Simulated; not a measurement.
Runs of the program on MgSe. Symmetry: P-6m2, No. 187, hexagonal system. The conventional cell has a = 4.490 Å, b = 4.490 Å, c = 2.759 Å, α = 90.00°, β = 90.00°, γ = 120.00°. Mg (site symmetry -6m2) has 2 Mg at 2.76 Å and 6 Se at 2.94 Å as nearest neighbours. Around Se (site symmetry -6m2) lie 2 Se at 2.76 Å and 6 Mg at 2.94 Å. The cell was built by a generator and needn't be a form met in nature.

```csv
task,level,cell,cutoff (eV),points for each segment of the path,gap on the mesh (eV),pressure (GPa),relaxed volume (Å³/atom)
single point,r2SCAN50,as given,500,-,none,0.9,-
band structure,HSEsol,as given,420,4,none,1.0,-
relaxation of cell and atoms,B3LYP,relaxed,420,-,(b),0.0,22.20
single point,PBEsol0,as given,420,-,none,1.0,-
relaxation of cell and atoms,HF,relaxed,420,-,7.29,0.0,22.75
relaxation of cell and atoms,HSE06,relaxed,420,-,1.68,0.0,(a)
single point,r2SCANh,as given,500,-,none,(c),-
single point,HF,as given,420,-,none,5.1,-
```

Alike in all rows: potentials or basis built-in PAW; no spin polarisation; k mesh 4 × 4 × 5; smearing fermi-dirac 0.05 eV; the mesh is coarse, so values aren't converged.

Q: Fill in the values left out.

A: (a) 21.50; (b) 2.26; (c) 1.9.

Caveats: all runs use coarse meshes; the PAW data sets come from PBE, with cores solved anew for the run's functional, which leaves a small shift of forces and pressure; the thresholds are loose for stress (some runs); odd divisions of the mesh miss points on the zone boundary, where band edges often lie, so the gap on the mesh can be too wide (some runs); the plane-wave basis is chosen anew once the cell has moved, so the energies of steps on either side of that aren't comparable (some runs).

A k mesh can miss the band edges, and the runs leave out spin-orbit coupling on Se.

A gap of «none» marks a metal or a gap under the smearing width.

Timing: 8 timed runs behind this (inputs of 2 atoms) took 31 s to 4.3 min of wall time each (median 78 s), on one NVIDIA H100 GPU, with 2 threads of AMD EPYC 7R13 (Zen 3). For example: r2SCAN50 single point, 31 s; r2SCANh single point, 34 s; HSE06 cell relaxation, 76 s; HF single point, 80 s; B3LYP cell relaxation, 1.8 min; HF cell relaxation, 4.3 min. The times give a sense of scale, and aren't a controlled comparison. The hosts were shared, and the program was a development build.
